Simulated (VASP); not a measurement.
# NiO: relaxation of the cell

NiO, Fm-3m (no. 225), 2 atoms in the cell. TM; PAW potentials Ni, O (PBE set).

## Input

INCAR:
```
  ALGO = Normal
  EDIFF = 1E-7
  EDIFFG = -0.01
  ENCUT = 600
  GGA_COMPAT = F
  IBRION = 2
  ISIF = 3
  ISMEAR = 0
  ISPIN = 2
  LASPH = T
  LCHARG = F
  LIBXC1 = MGGA_X_TM
  LIBXC2 = MGGA_C_TM
  LMAXMIX = 4
  LMIXTAU = T
  LORBIT = 11
  LREAL = F
  LWAVE = F
  MAGMOM = 1 0
  METAGGA = LIBXC
  NELM = 100
  NSW = 40
  PREC = Accurate
  SIGMA = 0.02
```

KPOINTS:
```
k-points
0
Gamma
  9 9 9
```

POSCAR:
```
NiO
1.0
    0.0000000000      2.0859016414      2.0859016414
    2.0859016414      0.0000000000      2.0859016414
    2.0859016414      2.0859016414      0.0000000000
Ni O
1 1
Direct
    0.0000000000      0.0000000000      0.0000000000
    0.5000000000      0.5000000000      0.5000000000
```

Commands:
```
cat potpaw_PBE.64/Ni/POTCAR potpaw_PBE.64/O/POTCAR > POTCAR
mpirun -np 1 vasp_std > vasp.out
```

## Result

- Volume (A^3): 18.427
- Pressure left (GPa): 0.00
- Ionic steps: 4
- SCF steps in all: 55

Ionic steps:

| Step | Energy (eV) | Volume (A^3/atom) | Pressure (GPa) | SCF steps |
|---|---|---|---|---|
| 1 | -10.36515 | 9.0757 | 3.20 | 23 |
| 2 | -10.36600 | 9.3160 | -2.52 | 12 |
| 3 | -10.36764 | 9.2067 | 0.17 | 11 |
| 4 | -10.36764 | 9.2137 | 0.00 | 9 |

VASP 6.6.1 took 191 s on 1 core (Intel Xeon Platinum 8488C (Sapphire Rapids)), a shared host.
